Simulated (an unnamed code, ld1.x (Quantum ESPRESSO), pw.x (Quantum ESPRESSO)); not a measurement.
# From atom to crystal: PAW potential for Mo

molybdenum (Mo), PAW, made with ld1.x (Quantum ESPRESSO) 7.5 (LDA (PW92), scalar-relativistic). Core [Ar] 3d10 4s2, reference 4p6 4d5 5s1 5p0. Waves: 5s (bound): rcut 2.85, rcutus 3.45 bohr; 5s channel at 3.05 Ry: rcut 2.85, rcutus 3.45 bohr; 4p (bound): rcut 1.65, rcutus 2.10 bohr; 5p (bound, empty): rcut 1.65, rcutus 2.10 bohr; 4d (bound): rcut 2.05, rcutus 2.60 bohr; 4d channel at 0.7 Ry: rcut 2.05, rcutus 2.60 bohr. Local part: all-electron potential smoothed inside 2.55 bohr (lloc = -2). Core correction: none. Augmentation charge: PSQ, radius 1.70 bohr.

Crystal test: fcc Mo in pw.x 7.5, no spin, 14³ k-points, Fermi–Dirac smearing 0.01 Ry, cutoffs 45/360 Ry. The reference is all-electron LAPW (unnamed code) with the same functional, mesh and smearing; V0 and B0 come from Birch–Murnaghan fits to the pressures at five volumes. Errors are pseudo minus all-electron; Δ is the rms difference of the E(V) curves that follow from these fits, minima aligned, over ±6 % about the mean V0. Mesh and smearing are coarse, so the numbers serve the comparison and aren't converged zero-temperature values; the lattice is a test structure that the element need not adopt.

All-electron: a0 = 3.938 Å (V0 = 15.27 Å³/atom), B0 = 265.2 GPa.

How far does the potential miss the all-electron equation of state?

mean pressure error (GPa): +4.66; a0 (Å): 3.958; a0 error (%): +0.50; B0 error (%): -1.2; Δ (meV/atom): 14.3. The largest radius (3.45 bohr) exceeds half the bond length (2.63 bohr), so the spheres overlap, which is one possible source of error among others. This is a poor potential for the solid. Atomic configuration tests: test run stopped at test 1 of 9 (negative rho).

| V (Å³/atom) | P all-electron (GPa) | P pseudo (GPa) |
| --- | --- | --- |
| 14.493 | 15.36 | 21.78 |
| 14.875 | 7.32 | 12.71 |
| 15.256 | 0.23 | 4.04 |
| 15.637 | -6.02 | -2.14 |
| 16.019 | -11.54 | -7.73 |

At the middle volume, how do free energy and pressure move when the wave cutoff is lowered (ecutrho held at 360 Ry)?

| cutoff (Ry) | shift of F (meV/atom) | shift of P (GPa) |
| --- | --- | --- |
| 20 | +1085.7 | -10.86 |
| 27 | +139.9 | -6.71 |
| 36 | +14.7 | +0.93 |

The run at the middle volume (104 k-points, 13 iterations) took about 25 s on one core of a shared host (Intel(R) Xeon(R) Platinum 8259CL CPU @ 2.50GHz, 96 threads, 755 GiB, load 69).
